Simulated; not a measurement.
NiAs-type SrTe

Level of theory: DFT, PBE, scalar-relativistic, no spin polarisation; plane waves to 420 eV with PAW datasets, 8×8×6 k-mesh, Gaussian smearing of 0.05 eV; PAW files: the program's generated set soft_2.

```
CELL_PARAMETERS angstrom
4.67352 0.00000 0.00000
-2.33676 4.04738 0.00000
0.00000 0.00000 8.12476
ATOMIC_POSITIONS crystal
Sr 0.00000 0.00000 0.00000
Sr 0.00000 0.00000 0.50000
Te 0.33333 0.66667 0.25000
Te 0.66667 0.33333 0.75000
```

This is a trial structure: the heavier alkaline earths' oxides and chalcogenides take the rock-salt structure.

The geometry was relaxed with PBE and stays fixed; the gap of the first row includes a band path, the others are on their meshes. A negative pressure means that the level wants a smaller cell.

```csv
level,k-mesh,gap (eV),P (GPa),rough cost (core-min)
PBE,8×8×6,1.89,0.0,–
PBEsol,8×8×6,1.81,-1.6,0.18
```

Q: One more run on this cell gave a gap of 2.65 eV, a pressure of -0.3 GPa. Which level was it?
A. LDA (8×8×6)
B. PBE with spin–orbit coupling (8×8×6)
C. HSE06 (4×4×2)
D. r²SCAN (8×8×6, 500 eV)

A: C.

Q: One more run on this cell gave a gap of 1.61 eV, a pressure of 0.0 GPa. Which level was it?
A. HSE06 (4×4×2)
B. LDA (8×8×6)
C. r²SCAN (8×8×6, 500 eV)
D. PBE with spin–orbit coupling (8×8×6)

A: D.

The levels offered and not asked for:
```tsv
level	k-mesh	gap (eV)	P (GPa)	rough cost (core-min)
r²SCAN	8×8×6, 500 eV	2.32	-0.2	0.4
LDA	8×8×6	1.77	-2.8	0.17
```

**Why the levels differ.**

To first order a pressure P at this geometry moves the equilibrium volume by ΔV/V ≈ P/B0, with B0 = 32 GPa from PBE's equation of state: r²SCAN −0.23/31.8 = −0.7 %, about 38.1 Å³/atom; PBEsol −1.57/31.8 = −4.9 %, about 36.5 Å³/atom; LDA −2.77/31.8 = −8.7 %, about 35.1 Å³/atom; HSE06 −0.33/31.8 = −1.0 %, about 38.0 Å³/atom (from 38.42). These are estimates, not relaxations, and those over 6 % overshoot where the cell shrinks, since it stiffens.

The pressures rise from LDA over PBEsol to PBE. The gradient terms favour an uneven density and so weaken the binding; PBEsol's are smaller than PBE's, and LDA has none.

Spin–orbit coupling narrows the gap on the mesh by 0.28 eV: it mixes and splits the levels near the band edges, and the outer parts move into the gap.

HSE06 widens the gap from 1.89 to 2.65 eV (meshes differ): its quarter of short-range exact exchange removes part of the self-interaction that holds occupied states too high in PBE.

Kohn–Sham gaps of semilocal functionals lie under measured ones, often by a third or more.

The hybrid's mesh is coarser. The hybrid's pressure is less tightly converged. Pressures are a third of the stress tensor's trace; costs are rough, on shared cores (Arm Neoverse V2).
